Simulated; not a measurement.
`NBF` + `F[C](F)F`• → `N[B]F`• + trifluoromethane at 600 K and 1 bar (hydrogen abstraction from a B–H bond).

Calculated with an electronic-structure code (gas phase, PBE0-D4/def2-TZVP geometries, no zero-point term in ΔE). CCSD(T)/CBS is the MP2 limit (def2-TZVPP, def2-QZVPP) plus CCSD(T) − MP2 in def2-TZVPP, frozen cores. This one scheme is used for every species. No spin–orbit coupling; open shells (•) take unrestricted orbitals. Each species was taken in one conformer, which may not be the lowest.

```tsv
species	CCSD(T)/CBS energy (Eh)	H − E (kJ/mol)	S (J/(mol·K))
`NBF`	-181.19761	145.2	305.2
`F[C](F)F`•	-337.34656	61.8	305.1
`N[B]F`•	-180.51578	114.2	303.8
`FC(F)F`	-338.02896	97.7	303.2
```

H − E and S are ideal-gas, rigid-rotor, harmonic terms from PBE0-D4/def2-TZVP, for one conformer and one mirror image of each species, with the whole ground term of open shells counted as degenerate. 1 Eh = 2625.50 kJ/mol, R = 8.31446 J/(mol·K).

By hand: ΔE, ΔH, ΔS and ΔG.

ΔE = (-180.51578) + (-338.02896) − (-181.19761) − (-337.34656) = -0.00057 Eh = -1.5 kJ/mol. Δ(H − E) = 114.2 + 97.7 − 145.2 − 61.8 = 4.9, so ΔH = 3.4 kJ/mol. ΔS = 303.8 + 303.2 − 305.2 − 305.1 = -3.3 J/(mol·K). ΔG = 3.4 − 600 × (-3.3)/1000 = 5.4 kJ/mol.

By hand: the equilibrium constant, and the temperature at which ΔG would vanish if ΔH and ΔS stayed fixed.

log₁₀ K = −ΔG/(RT ln 10) = -0.5. ΔH and −TΔS have one sign here, so there is no such temperature.

TΔS isn't small against ΔH here. The sign of ΔG lies within the doubt. A doubt of 5 kJ/mol in ΔE shifts log₁₀ K by 0.4 here. Other conformers and mirror images would add mixing entropy, several J/(mol·K) or more a flexible species. These are equilibria of isolated gas molecules and say nothing of rates. Largest T1 diagnostic: 0.014 (customary marks: 0.02 for closed shells, 0.045 for open ones).

ΔS is within the doubt of such terms, so its sign, and with it that verdict, could turn.

Wall times of runs on species here (4 to 6 atoms): PBE0-D4/def2-TZVPP single point (4 runs), 0.45 to 2.4 s each on 2 to 4 threads; PBE0-D4/def2-TZVP relaxation (4 runs), 3 to 14 s each on 2 to 4 threads; MP2/def2-QZVPP single point (2 runs), 6.5 to 8.5 s each on 2 threads; CCSD(T)/def2-TZVPP single point (4 runs), 3.1 to 36 s each on 2 to 4 threads; PBE0-D4/def2-TZVP vibrational analysis (4 runs), 11 to 44 s each on 2 to 4 threads; CCSD(T)/def2-QZVPP single point (2 runs), 44 s to 2.8 min each on 2 to 4 threads. The processor was Arm Neoverse V2 (where recorded). Some hosts were shared, and the program was a development build.
